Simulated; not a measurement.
Input, command and steps of a relaxation.

```yaml
crystal:
  lattice:
    - [4.5067276581, 0.0, 0.0]
    - [-2.253363829, 3.9029406398, 0.0]
    - [0.0, 0.0, 7.0117361787]
  atoms:
    - { symbol: In, position: [0.3333333333, 0.6666666667, 0.245] }
    - { symbol: In, position: [0.6666666667, 0.3333333333, 0.755] }
    - { symbol: Cl, position: [0.0, 0.0, 0.0] }
    - { symbol: Cl, position: [0.3333333333, 0.6666666667, 0.645] }
    - { symbol: Cl, position: [0.6666666667, 0.3333333333, 0.355] }
basis:
  ecutwfc: 420
kpoints:
  mp_grid: { grid: [6, 6, 4] }
hamiltonian:
  xc: pbe
scf:
  occupations: { method: gaussian, width: 0.1 }
  lower_state_search: "off"
output:
  forces: true
  stress: true
  eigenvalues: true
relax:
  adjacent_minimum: "off"
  f_tol: 0.04
  max_steps: 70
  cell: { stress_tol: 0.4 }
```

```bash
dft run input.yaml --threads 1 --pin off --max-ram 2560MiB --backend cpu --events-out ev --progress --plain --runs-dir out
```

Theory: DFT PBE, scalar-relativistic, plane waves, PAW.

Of 10 frames 10 are shown, positions in Å and forces in eV/Å; the SCF threshold varies from step to step. Steps run on the plane waves of an earlier cell, with a Pulay correction in the pressure. The basis is chosen afresh for the last frame, the zero of the energies, and at times for earlier ones too; energy and pressure step there, also at an unchanged geometry. The mark taken_back stands on steps that the optimiser undid. The end is built of layers, and without a dispersion correction their distances are poorly fixed.

```xyz
5
Lattice="4.5067 0.0000 0.0000 -2.2534 3.9029 0.0000 0.0000 0.0000 7.0117" Properties=species:S:1:pos:R:3:forces:R:3 pbc="T T T" step=1 free_energy_over_end_meV_per_atom=127.82 pressure_GPa=7.80
In    0.0000    2.6020    1.7179    0.0000    0.0000   -1.0878
In    2.2534    1.3010    5.2939    0.0000    0.0000    1.0878
Cl    0.0000    0.0000    0.0000    0.0000    0.0000    0.0000
Cl    0.0000    2.6020    4.5226    0.0000    0.0000    0.0967
Cl    2.2534    1.3010    2.4892    0.0000    0.0000   -0.0967
5
Lattice="4.7321 0.0000 0.0000 -2.3660 4.0981 0.0000 0.0000 0.0000 7.1959" Properties=species:S:1:pos:R:3:forces:R:3 pbc="T T T" step=2 free_energy_over_end_meV_per_atom=9.95 pressure_GPa=0.91
In    0.0000    2.7321    1.5753    0.0000    0.0000   -0.0292
In    2.3660    1.3660    5.6205    0.0000    0.0000    0.0292
Cl    0.0000    0.0000    0.0000    0.0000    0.0000    0.0000
Cl    0.0000    2.7321    4.6992    0.0000    0.0000    0.0368
Cl    2.3660    1.3660    2.4967    0.0000    0.0000   -0.0368
5
Lattice="4.7610 0.0000 0.0000 -2.3805 4.1232 0.0000 0.0000 0.0000 7.2659" Properties=species:S:1:pos:R:3:forces:R:3 pbc="T T T" step=3 free_energy_over_end_meV_per_atom=7.50 pressure_GPa=0.31
In    0.0000    2.7488    1.5938    0.0000    0.0000   -0.0086
In    2.3805    1.3744    5.6721    0.0000    0.0000    0.0086
Cl    0.0000    0.0000    0.0000    0.0000    0.0000    0.0000
Cl    0.0000    2.7488    4.7554    0.0000    0.0000    0.0369
Cl    2.3805    1.3744    2.5105    0.0000    0.0000   -0.0369
5
Lattice="4.7754 0.0000 0.0000 -2.3877 4.1356 0.0000 0.0000 0.0000 7.3382" Properties=species:S:1:pos:R:3:forces:R:3 pbc="T T T" step=4 free_energy_over_end_meV_per_atom=6.76 pressure_GPa=-0.02
In    0.0000    2.7571    1.6144    0.0000    0.0000   -0.0129
In    2.3877    1.3785    5.7238    0.0000    0.0000    0.0129
Cl    0.0000    0.0000    0.0000    0.0000    0.0000    0.0000
Cl    0.0000    2.7571    4.8189    0.0000    0.0000    0.0179
Cl    2.3877    1.3785    2.5194    0.0000    0.0000   -0.0179
5
Lattice="4.7711 0.0000 0.0000 -2.3855 4.1319 0.0000 0.0000 0.0000 7.3971" Properties=species:S:1:pos:R:3:forces:R:3 pbc="T T T" step=5 free_energy_over_end_meV_per_atom=6.43 pressure_GPa=-0.11
In    0.0000    2.7546    1.6258    0.0000    0.0000   -0.0151
In    2.3855    1.3773    5.7713    0.0000    0.0000    0.0151
Cl    0.0000    0.0000    0.0000    0.0000    0.0000    0.0000
Cl    0.0000    2.7546    4.8641    0.0000    0.0000    0.0108
Cl    2.3855    1.3773    2.5330    0.0000    0.0000   -0.0108
5
Lattice="4.7219 0.0000 0.0000 -2.3610 4.0893 0.0000 0.0000 0.0000 7.7390" Properties=species:S:1:pos:R:3:forces:R:3 pbc="T T T" step=6 free_energy_over_end_meV_per_atom=4.64 pressure_GPa=-0.28
In    0.0000    2.7262    1.6806    0.0000    0.0000   -0.0412
In    2.3610    1.3631    6.0584    0.0000    0.0000    0.0412
Cl    0.0000    0.0000    0.0000    0.0000    0.0000    0.0000
Cl    0.0000    2.7262    5.1167    0.0000    0.0000   -0.0114
Cl    2.3610    1.3631    2.6223    0.0000    0.0000    0.0114
5
Lattice="4.6533 0.0000 0.0000 -2.3266 4.0298 0.0000 0.0000 0.0000 8.0809" Properties=species:S:1:pos:R:3:forces:R:3 pbc="T T T" step=7 free_energy_over_end_meV_per_atom=2.65 pressure_GPa=-0.26
In    0.0000    2.6866    1.7120    0.0000    0.0000   -0.0477
In    2.3266    1.3433    6.3689    0.0000    0.0000    0.0477
Cl    0.0000    0.0000    0.0000    0.0000    0.0000    0.0000
Cl    0.0000    2.6866    5.3611    0.0000    0.0000   -0.0131
Cl    2.3266    1.3433    2.7199    0.0000    0.0000    0.0131
5
Lattice="4.5656 0.0000 0.0000 -2.2828 3.9540 0.0000 0.0000 0.0000 8.3856" Properties=species:S:1:pos:R:3:forces:R:3 pbc="T T T" step=8 free_energy_over_end_meV_per_atom=3.64 pressure_GPa=0.14 taken_back
In    0.0000    2.6360    1.6610    0.0000    0.0000    0.0591
In    2.2828    1.3180    6.7245    0.0000    0.0000   -0.0591
Cl    0.0000    0.0000    0.0000    0.0000    0.0000    0.0000
Cl    0.0000    2.6360    5.6246    0.0000    0.0000   -0.0344
Cl    2.2828    1.3180    2.7610    0.0000    0.0000    0.0344
5
Lattice="4.6095 0.0000 0.0000 -2.3047 3.9919 0.0000 0.0000 0.0000 8.1249" Properties=species:S:1:pos:R:3:forces:R:3 pbc="T T T" step=9 free_energy_over_end_meV_per_atom=1.84 pressure_GPa=0.06
In    0.0000    2.6613    1.6828    0.0000    0.0000    0.0119
In    2.3047    1.3306    6.4421    0.0000    0.0000   -0.0119
Cl    0.0000    0.0000    0.0000    0.0000    0.0000    0.0000
Cl    0.0000    2.6613    5.3830    0.0000    0.0000    0.0051
Cl    2.3047    1.3306    2.7419    0.0000    0.0000   -0.0051
5
Lattice="4.6095 0.0000 0.0000 -2.3047 3.9919 0.0000 0.0000 0.0000 8.1249" Properties=species:S:1:pos:R:3:forces:R:3 pbc="T T T" step=10 free_energy_over_end_meV_per_atom=0.00 pressure_GPa=0.16
In    0.0000    2.6613    1.6828    0.0000    0.0000    0.0122
In    2.3047    1.3306    6.4421    0.0000    0.0000   -0.0122
Cl    0.0000    0.0000    0.0000    0.0000    0.0000    0.0000
Cl    0.0000    2.6613    5.3830    0.0000    0.0000    0.0054
Cl    2.3047    1.3306    2.7419    0.0000    0.0000   -0.0054
```

The start puts this composition into another compound's structure type, which needn't suit it. At the end the space group is P-3m1 (tolerance 0.05 Å).

The run took 46 s on 1 thread of AMD EPYC 7B13 (Zen 3), with other jobs on the host, peak memory 0.49 GiB.

The k mesh is coarse. The cell has an odd number of electrons and was run without spin polarisation, which forces a half-filled band: energy, forces and stress belong to that artificial state.